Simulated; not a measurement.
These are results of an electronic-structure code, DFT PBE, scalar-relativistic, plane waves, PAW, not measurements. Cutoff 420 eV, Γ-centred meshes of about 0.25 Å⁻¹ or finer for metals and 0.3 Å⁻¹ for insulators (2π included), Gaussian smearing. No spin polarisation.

All energies are static (0 K, no zero-point motion).

Two forms of Be₆S were relaxed alike.

A.

```
Be S
1.0
     1.93118    1.11497    5.62194
    -1.93118    1.11497    5.62194
     0.00000   -2.22993    5.62194
Be S
6 1
Direct
  0.44682 0.11252 0.77833
  0.11252 0.77833 0.44682
  0.22167 0.55318 0.88748
  0.88748 0.22167 0.55318
  0.55318 0.88748 0.22167
  0.77833 0.44682 0.11252
  0.00000 0.00000 0.00000
```

B.

```
Be S
1.0
     3.93569    0.00000    0.00000
    -1.96785    3.40841    0.00000
     0.00000    0.00000    5.86121
Be S
6 1
Direct
  0.00000 0.00000 0.65861
  0.63430 0.63430 0.29502
  0.00000 0.36570 0.29502
  0.36570 0.00000 0.29502
  0.66667 0.33333 0.58538
  0.33333 0.66667 0.58538
  0.00000 0.00000 0.04557
```

**Question.** Which form is favoured at zero pressure, and by what margin per atom?

**Answer.** B is lower, by 96 meV/atom. A has space group R-3 (No. 148), 10.4 Å³/atom and no gap on its mesh; B has space group P31m (No. 157), 11.2 Å³/atom and no gap. Counting Be atoms around S (those within 1.25 times the shortest such distance or 1.15 times the sum of covalent radii; a plus sign parts nearer from farther groups), A has S 6 and B has S 3+1. The lower one is the more open, so pressure narrows the difference. Even the lower one lies +0.10 eV/atom against the reference forms of the elements (uncorrected), so neither is stable at this level. In A, around Be lie 9 Be at 2.23–2.24 Å and 1 S at 2.30 Å; S has 6 Be at 2.30 Å. In B, Be on a site of symmetry 3m is surrounded by 1 S at 2.27 Å, 6 Be at 2.31 Å and 3 Be at 2.57 Å; Be on a site of symmetry m has 1 S at 2.05 Å, 6 Be at 2.11–2.17 Å and 3 Be at 2.49–2.57 Å; S has 3 Be at 2.05 Å and 1 Be at 2.27 Å; 1 more site not described. Both come from trial cells of a structure search, whose lowest cell (C222, 10.2 Å³/atom) lies 74 meV/atom below the lower of the two.

The zero gap of P31m may come from the functional, which often closes small gaps, or the cell may be a true semimetal. With atoms moved at random, B came back. A had no clear such test and can be a saddle point. Some structure types and database cells were kept out of the candidates from the start, so a known form may be missing.

Run times: 3 of the runs behind this (PBE cell relaxation; inputs of 7 atoms) took 1.9 to 3.9 min of wall time each, on one thread of Intel Xeon at 2.5 GHz (Skylake/Cascade Lake). Launch command: `dft run input.yaml --threads 1 --pin off --max-ram 2560MiB --backend cpu --events-out ev --progress --plain --runs-dir out`. The hosts were shared, and the program was a development build.
